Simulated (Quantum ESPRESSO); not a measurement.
# KF (Carobbiite): modes at Γ and the response to a field, part 2 of 4

Which modes does KF (Carobbiite) have at the zone centre?

Quantum ESPRESSO 7.5; DFT LDA, scalar-relativistic, plane waves, PseudoDojo norm-conserving pseudopotentials.

So far. Step 2 (A first look): A gap of 5.8 eV opens on this mesh, so the crystal is taken as an insulator; the start stands at -3.6 GPa. Step 4 (Ground state): The cell stands at -0.0070 GPa, close enough for phonons.

### Step 5. Zone-centre response

At q = 0 one unit cell holds all displacements; symmetry groups them into irreducible representations that are solved one by one. The response to a field gives ε∞ and the Born charges, which polar modes need.

Input file ph.in:

```
phonons
&INPUTPH
  prefix = 'x'
  outdir = './tmp'
  fildyn = 'g.dyn'
  tr2_ph = 1.0d-18
  epsil  = .true.
/
0.000000000000 0.000000000000 0.000000000000
```

Command:

```
$ OMP_NUM_THREADS=1 mpirun -n 4 ph.x -nk 4 -in ph.in > ph.out
```

Log:

```text
[banners, grids, parts of the stress and lines that vanish by symmetry left out]
[banner, memory and clock lines left out]
Program PHONON v.7.5

     ./tmp/x.save/

     IMPORTANT: XC functional enforced from input :
     Exchange-correlation= PW
                           (   1   4   0   0   0   0   0)
     Any further DFT definition will be discarded
     Please, verify this is what you really want

     G-vector sticks info

     Reading collected, re-writing distributed wavefunctions in ./tmp/

     Number and degeneracy of irreps per q-point
       N         xq(1)         xq(2)         xq(3)   N irreps
       1   0.000000000   0.000000000   0.000000000       2
        3   3

     Calculation of q =    0.0000000   0.0000000   0.0000000

     phonons

     bravais-lattice index     =            0
     lattice parameter (alat)  =       6.8927  a.u.
     unit-cell volume          =     231.5513 (a.u.)^3
     number of atoms/cell      =            2
     number of atomic types    =            2
     kinetic-energy cut-off    =      92.0000  Ry
     charge density cut-off    =     368.0000  Ry
     convergence threshold     =      1.0E-18
     beta                      =       0.7000
     number of iterations used =            4
     Exchange-correlation= PW
                           (   1   4   0   0   0   0   0)

     celldm(1)=    6.89267  celldm(2)=    0.00000  celldm(3)=    0.00000
     celldm(4)=    0.00000  celldm(5)=    0.00000  celldm(6)=    0.00000

     crystal axes: (cart. coord. in units of alat)
               a(1) = ( -0.7071  0.0000  0.7071 )
               a(2) = (  0.0000  0.7071  0.7071 )
               a(3) = ( -0.7071  0.7071  0.0000 )

     reciprocal axes: (cart. coord. in units 2 pi/alat)
               b(1) = ( -0.7071 -0.7071  0.7071 )
               b(2) = (  0.7071  0.7071  0.7071 )
               b(3) = ( -0.7071  0.7071 -0.7071 )

     Atoms inside the unit cell:

     Cartesian axes

     site n.  atom      mass           positions (alat units)
        1  K      39.0983   tau(    1) = (    0.00000    0.00000    0.00000  )
        2  F      18.9984   tau(    2) = (   -0.70711    0.70711    0.70711  )

     Computing dynamical matrix for
                    q = (   0.0000000   0.0000000   0.0000000 )

     49 Sym.Ops. (with q -> -q+G )

     G cutoff =  442.8564  (  27581 G-vectors)     FFT grid: ( 45, 45, 45)
     number of k points=    29
                       cart. coord. in units 2pi/alat
        k(    1) = (   0.0000000   0.0000000   0.0000000), wk =   0.0039062
        k(    2) = (  -0.0883883   0.0883883  -0.0883883), wk =   0.0312500
        k(    3) = (  -0.1767767   0.1767767  -0.1767767), wk =   0.0312500
        [... further k-points left out ...]

     PseudoPot. # 1 for K  read from file:
     ./pseudo/K.upf
     Pseudo is Norm-conserving + core correction, Zval =  9.0
     Using radial grid of 2170 points,  6 beta functions with:
                l(1) =   0
                l(2) =   0
                l(3) =   1
                l(4) =   1
                l(5) =   2
                l(6) =   2

     PseudoPot. # 2 for F  read from file:
     ./pseudo/F.upf
     Pseudo is Norm-conserving + core correction, Zval =  7.0
     Using radial grid of  824 points,  5 beta functions with:
                l(1) =   0
                l(2) =   0
                l(3) =   1
                l(4) =   1
                l(5) =   2

     Mode symmetry, O_h (m-3m)  point group:

     Electric field:
     Dielectric constant
     Born effective charges as d Force / d E

     Atomic displacements:
     There are    2 irreducible representations

     Representation     1      3 modes -  To be done

     Representation     2      3 modes -  To be done

     Alpha used in Ewald sum =   2.8000

     Electric Fields Calculation

      iter #   1   av.it.:   6.4
      thresh= 1.000E-02 alpha_mix =  0.700 |ddv_scf|^2 =  3.016E-08

      iter #   2   av.it.:  12.5
      thresh= 1.737E-05 alpha_mix =  0.700 |ddv_scf|^2 =  4.776E-09

      iter #   3   av.it.:  12.2
      thresh= 6.911E-06 alpha_mix =  0.700 |ddv_scf|^2 =  3.207E-11

      iter #   4   av.it.:  12.1
      thresh= 5.663E-07 alpha_mix =  0.700 |ddv_scf|^2 =  1.199E-12

      iter #   5   av.it.:  11.6
      thresh= 1.095E-07 alpha_mix =  0.700 |ddv_scf|^2 =  1.642E-14

      iter #   6   av.it.:  12.3
      thresh= 1.281E-08 alpha_mix =  0.700 |ddv_scf|^2 =  1.422E-16

      iter #   7   av.it.:  11.6
      thresh= 1.193E-09 alpha_mix =  0.700 |ddv_scf|^2 =  6.124E-18

      iter #   8   av.it.:  11.8
      thresh= 2.475E-10 alpha_mix =  0.700 |ddv_scf|^2 =  8.455E-21

     End of electric fields calculation

          Dielectric constant in cartesian axis

          (       2.095340307      -0.000000000      -0.000000000 )
          (      -0.000000000       2.095340307       0.000000000 )
          (      -0.000000000       0.000000000       2.095340307 )

          Effective charges (d Force / dE) in cartesian axis without acoustic sum rule applied (asr)

           atom    1  K     Mean Z*:        1.15083
      Ex  (        1.15083       -0.00000        0.00000 )
      Ey  (       -0.00000        1.15083       -0.00000 )
      Ez  (        0.00000       -0.00000        1.15083 )
           atom    2  F     Mean Z*:       -1.15090
      Ex  (       -1.15090       -0.00000       -0.00000 )
      Ey  (       -0.00000       -1.15090        0.00000 )
      Ez  (       -0.00000        0.00000       -1.15090 )

          Effective charges Sum: Mean:       -0.00007
             -0.00007       -0.00000       -0.00000
             -0.00000       -0.00007        0.00000
             -0.00000        0.00000       -0.00007

          Effective charges (d Force / dE) in cartesian axis with asr applied:
           atom    1  K     Mean Z*:        1.15086
      E*x (        1.15086        0.00000        0.00000 )
      E*y (        0.00000        1.15086       -0.00000 )
      E*z (        0.00000       -0.00000        1.15086 )
           atom    2  F     Mean Z*:       -1.15086
      E*x (       -1.15086       -0.00000       -0.00000 )
      E*y (       -0.00000       -1.15086        0.00000 )
      E*z (       -0.00000        0.00000       -1.15086 )

     Representation #   1 modes #   1   2   3

     Self-consistent Calculation

      iter #   1   av.it.:   7.1
      thresh= 1.000E-02 alpha_mix =  0.700 |ddv_scf|^2 =  7.087E-07

      iter #   2   av.it.:  12.4
      thresh= 8.419E-05 alpha_mix =  0.700 |ddv_scf|^2 =  7.149E-09

      iter #   3   av.it.:  12.9
      thresh= 8.455E-06 alpha_mix =  0.700 |ddv_scf|^2 =  5.807E-10

      iter #   4   av.it.:  12.6
      thresh= 2.410E-06 alpha_mix =  0.700 |ddv_scf|^2 =  5.971E-12

      iter #   5   av.it.:  12.7
      thresh= 2.443E-07 alpha_mix =  0.700 |ddv_scf|^2 =  1.280E-13

      iter #   6   av.it.:  12.4
      thresh= 3.578E-08 alpha_mix =  0.700 |ddv_scf|^2 =  3.901E-16

      iter #   7   av.it.:  12.0
      thresh= 1.975E-09 alpha_mix =  0.700 |ddv_scf|^2 =  2.022E-17

      iter #   8   av.it.:  12.2
      thresh= 4.497E-10 alpha_mix =  0.700 |ddv_scf|^2 =  4.971E-20

     End of self-consistent calculation

     Convergence has been achieved

     Representation #   2 modes #   4   5   6

     Self-consistent Calculation

      iter #   1   av.it.:   7.0
      thresh= 1.000E-02 alpha_mix =  0.700 |ddv_scf|^2 =  5.941E-07

      iter #   2   av.it.:  12.3
      thresh= 7.708E-05 alpha_mix =  0.700 |ddv_scf|^2 =  7.182E-08

      iter #   3   av.it.:  12.1
      thresh= 2.680E-05 alpha_mix =  0.700 |ddv_scf|^2 =  7.789E-10

      iter #   4   av.it.:  11.8
      thresh= 2.791E-06 alpha_mix =  0.700 |ddv_scf|^2 =  1.059E-12

      iter #   5   av.it.:  12.4
      thresh= 1.029E-07 alpha_mix =  0.700 |ddv_scf|^2 =  2.052E-14

      iter #   6   av.it.:  12.0
      thresh= 1.433E-08 alpha_mix =  0.700 |ddv_scf|^2 =  1.161E-16

      iter #   7   av.it.:  12.8
      thresh= 1.078E-09 alpha_mix =  0.700 |ddv_scf|^2 =  7.682E-19

     End of self-consistent calculation

     Convergence has been achieved

     Number of q in the star =    1
     List of q in the star:
          1   0.000000000   0.000000000   0.000000000

          Dielectric constant in cartesian axis

          (       2.095340307      -0.000000000      -0.000000000 )
          (      -0.000000000       2.095340307       0.000000000 )
          (      -0.000000000       0.000000000       2.095340307 )

          Effective charges (d Force / dE) in cartesian axis without acoustic sum rule applied (asr)

           atom    1  K     Mean Z*:        1.15083
      Ex  (        1.15083       -0.00000        0.00000 )
      Ey  (       -0.00000        1.15083       -0.00000 )
      Ez  (        0.00000       -0.00000        1.15083 )
           atom    2  F     Mean Z*:       -1.15090
      Ex  (       -1.15090       -0.00000       -0.00000 )
      Ey  (       -0.00000       -1.15090        0.00000 )
      Ez  (       -0.00000        0.00000       -1.15090 )

          Effective charges Sum: Mean:       -0.00007
             -0.00007       -0.00000       -0.00000
             -0.00000       -0.00007        0.00000
             -0.00000        0.00000       -0.00007

          Effective charges (d Force / dE) in cartesian axis with asr applied:
           atom    1  K     Mean Z*:        1.15086
      E*x (        1.15086        0.00000        0.00000 )
      E*y (        0.00000        1.15086       -0.00000 )
      E*z (        0.00000       -0.00000        1.15086 )
           atom    2  F     Mean Z*:       -1.15086
      E*x (       -1.15086       -0.00000       -0.00000 )
      E*y (       -0.00000       -1.15086        0.00000 )
      E*z (       -0.00000        0.00000       -1.15086 )

     Diagonalizing the dynamical matrix

     q = (    0.000000000   0.000000000   0.000000000 )

 **************************************************************************
     freq (    1) =      -0.106132 [THz] =      -3.540184 [cm-1]
     freq (    2) =      -0.106132 [THz] =      -3.540184 [cm-1]
     freq (    3) =      -0.106132 [THz] =      -3.540184 [cm-1]
     freq (    4) =       6.324569 [THz] =     210.964901 [cm-1]
     freq (    5) =       6.324569 [THz] =     210.964901 [cm-1]
     freq (    6) =       6.324569 [THz] =     210.964901 [cm-1]
 **************************************************************************

     Mode symmetry, O_h (m-3m)  point group:

     freq (   1-   3) =         -3.5  [cm-1]   --> T_1u G_15  G_4- I
     freq (   4-   6) =        211.0  [cm-1]   --> T_1u G_15  G_4- I
```

Run time: 2.2 min. Hardware: 4 MPI ranks of Arm Neoverse V1, shared host; 8.8 min of CPU time.

Numbers from this step:

* miss of the charge sum rule: 7.00e-5 e
* largest acoustic frequency at the zone centre before the sum rule: -3.54 cm⁻¹
* highest optical zone-centre mode (no LO-TO term): 211.0 cm⁻¹
* lowest optical zone-centre mode: 211.0 cm⁻¹
* mean high-frequency dielectric constant: 2.095
* largest Born charge in size (third of the trace): 1.151 e

Born charge (rows field, columns displacement), before the sum rule (e), principal values of the symmetric part by kind of site:

```
atom  atoms with these values    low  middle   high   mean
  K1                        1   1.15    1.15   1.15   1.15
  F2                        1  -1.15   -1.15  -1.15  -1.15
```

In full for F2:

```
-1.15  0.00  0.00
 0.00 -1.15  0.00
 0.00  0.00 -1.15
```

High-frequency dielectric tensor:

```
2.10 0.00 0.00
0.00 2.10 0.00
0.00 0.00 2.10
```

The acoustic modes at Γ come out as far as 3.5 cm⁻¹ from zero, where they should vanish, a small numerical error; the Born charges miss their sum rule by 7.0e-5 e, which is good.

### Step 6. Zone-centre analysis

A rigid shift of the crystal must cost nothing, but grids and finite bases break this; the acoustic sum rule is imposed before the matrix is diagonalised again. With Born charges the intensities follow, and the static dielectric tensor.

Input file dynmat.in:

```
&INPUT
  fildyn = 'g.dyn'
  asr    = 'simple'
  fileig = 'dynmat.eig'
  lperm  = .true.
/
```

Command:

```
$ dynmat.x -in dynmat.in > dynmat.out
```

Log:

```text
[banner, memory and clock lines left out]
Program DYNMAT v.7.5

     Reading Dynamical Matrix from file g.dyn
     ...Force constants read
     ...epsilon and Z* read
     A direction for q was not specified:TO-LO splitting will be absent

     Polarizability (A^3 units)
     multiply by 0.732540 for Clausius-Mossotti correction
         2.990817   -0.000000   -0.000000
        -0.000000    2.990817    0.000000
        -0.000000    0.000000    2.990817

     IR activities are in (D/A)^2/amu units

# mode   [cm-1]    [THz]      IR
    1      0.00    0.0000    0.0000
    2      0.00    0.0000    0.0000
    3      0.00    0.0000    0.0000
    4    211.00    6.3255    2.3900
    5    211.00    6.3255    2.3900
    6    211.00    6.3255    2.3900

Electronic dielectric permittivity tensor (relative, adimensional)
         2.095340   -0.000000   -0.000000
        -0.000000    2.095340    0.000000
        -0.000000    0.000000    2.095340

 ... with zone-center polar mode contributions
         5.432284    0.000000    0.000000
         0.000000    5.432284    0.000000
         0.000000    0.000000    5.432284
```

Run time: 0.45 s. Hardware: 1 thread.

Read from the output:

```yaml
highest_optical_zone_centre_mode_no_lo_to_term: 211 cm⁻¹
lowest_optical_zone_centre_mode: 211 cm⁻¹
mean_static_dielectric_constant: 5.432
```

Unit eigenvectors of the mass-weighted matrix after the sum rule; no LO-TO term. The modes at Γ (shares of kinetic energy by element, %):

```
mode  frequency (cm⁻¹)  symmetry  K %  F %
   1               0.0  acoustic   67   33
   2               0.0  acoustic   67   33
   3               0.0  acoustic   67   33
   4             211.0       T1u   33   67
   5             211.0       T1u   33   67
   6             211.0       T1u   33   67
```

Displacements in mode 6 (211.0 cm⁻¹), the largest set to 1:
```
K1  -0.49  0.00  0.00
F2   1.00  0.00  0.00
```

Degenerate modes summed, no LO-TO term. Lines of the infrared spectrum (strongest = 100):

```
position (cm⁻¹)  lines merged  label  IR intensity, relative
            211             3    T1u                     100
```

Static dielectric tensor (ions relaxed, fixed cell):

```
5.43 0.00 0.00
0.00 5.43 0.00
0.00 0.00 5.43
```

The rule moves no optical mode by more than 0.1 cm⁻¹.

### Step 7. The LO-TO splitting (1 0 0)

A longitudinal polar mode sets up a macroscopic field that stiffens it; the term hangs on the direction from which q goes to zero.

Input file dynmat.in:

```
&INPUT
  fildyn = 'g.dyn'
  asr    = 'simple'
  fileig = 'dynmat.eig'
  q(1)   = 1.0
  q(2)   = 0.0
  q(3)   = 0.0
/
```

Command:

```
$ dynmat.x -in dynmat.in > dynmat.out
```

Log:

```text
[banner, memory and clock lines left out]
Program DYNMAT v.7.5

     Reading Dynamical Matrix from file g.dyn
     ...Force constants read
     ...epsilon and Z* read

     Polarizability (A^3 units)
     multiply by 0.732540 for Clausius-Mossotti correction
         2.990817   -0.000000   -0.000000
        -0.000000    2.990817    0.000000
        -0.000000    0.000000    2.990817

     IR activities are in (D/A)^2/amu units

# mode   [cm-1]    [THz]      IR
    1      0.00    0.0000    0.0000
    2      0.00    0.0000    0.0000
    3      0.00    0.0000    0.0000
    4    211.00    6.3255    2.3900
    5    211.00    6.3255    2.3900
    6    339.73   10.1849    2.3900
```

Elapsed: 0.45 s, on 1 thread.

This step gave:

| Item | Value |
| --- | --- |
| highest mode moved by the LO-TO term | 339.7 cm⁻¹ |

Zone-centre frequencies as printed; negative means imaginary. Modes:

```
mode  frequency (cm⁻¹)
   1                 0
   2                 0
   3                 0
   4               211
   5               211
   6             339.7
```

The field moves one mode, from 211 to 340 cm⁻¹; the others stay.

### Step 8. Ground state, volume × 0.94

Bonds stiffen under compression, so frequencies follow the volume; the atoms are not relaxed anew.

Input file scf.in:

```
&CONTROL
  calculation = 'scf'
  prefix      = 'x'
  outdir      = './tmp'
  pseudo_dir  = './pseudo'
  tprnfor     = .true.
  tstress     = .true.
/
&SYSTEM
  ibrav       = 0
  nat         = 2
  ntyp        = 2
  ecutwfc     = 92.0
  occupations = 'fixed'
  nbnd        = 10
/
&ELECTRONS
  conv_thr         = 1.0d-12
  mixing_beta      = 0.7
  electron_maxstep = 100
/
ATOMIC_SPECIES
 K      39.0983  K.upf
 F      18.9984  F.upf
CELL_PARAMETERS angstrom
    -2.526481714    0.000000000    2.526481714
     0.000000000    2.526481714    2.526481714
    -2.526481714    2.526481714    0.000000000
ATOMIC_POSITIONS crystal
 K      0.000000000   0.000000000   0.000000000
 F      0.500000000   0.500000000   0.500000000
K_POINTS automatic
 8 8 8 0 0 0
```

Command:

```
$ OMP_NUM_THREADS=1 mpirun -n 4 pw.x -nk 4 -in scf.in > scf.out
```

Log:

```text
[banners, grids, parts of the stress and lines that vanish by symmetry left out]
[banner, memory and clock lines left out]
Program PWSCF v.7.5

[...]
kinetic-energy cutoff     =      92.0000  Ry
     charge density cutoff     =     368.0000  Ry
     scf convergence threshold =      1.0E-12
[...]
Exchange-correlation= SLA  PW   NOGX NOGC
                           (   1   4   0   0   0   0   0)
[...]
48 Sym. Ops., with inversion, found
[...]
number of k points=    29
[...]
End of self-consistent calculation
[...]
highest occupied, lowest unoccupied level (ev):     2.4114    9.1731
!    total energy              =    -109.23158031 Ry
[...]
convergence has been achieved in  12 iterations
[...]
atom    1 type  1   force =    -0.00000000   -0.00000000    0.00000000
     atom    2 type  2   force =     0.00000000    0.00000000   -0.00000000
     Total force =     0.000000     Total SCF correction =     0.000000
[...]
total   stress  (Ry/bohr**3)                   (kbar)     P=       31.66
[...]
XML data file, charge density, pseudopotentials, collected wavefunctions
```

The job ended after 7.9 s (4 MPI ranks; 31 s of CPU time).

This step gave:

| Property | Result |
| --- | --- |
| volume per atom | 16.13 Å³ |
| pressure | 3.166 GPa |
| gap on the k-mesh | 6.762 eV |

(Continued in part 3 of 4.)

[Host names and launcher messages were left out of these logs when they were recorded.]

[Logs are printed without paths, hosts, clocks, repeated set-up lines and the standing remarks that a program may print on its own settings, such as how far it seeks lower states.]

[Hosts, paths, dates, database ids (printed as entryN), source tags and the programs' standing remarks are cut or masked in the printed files.]
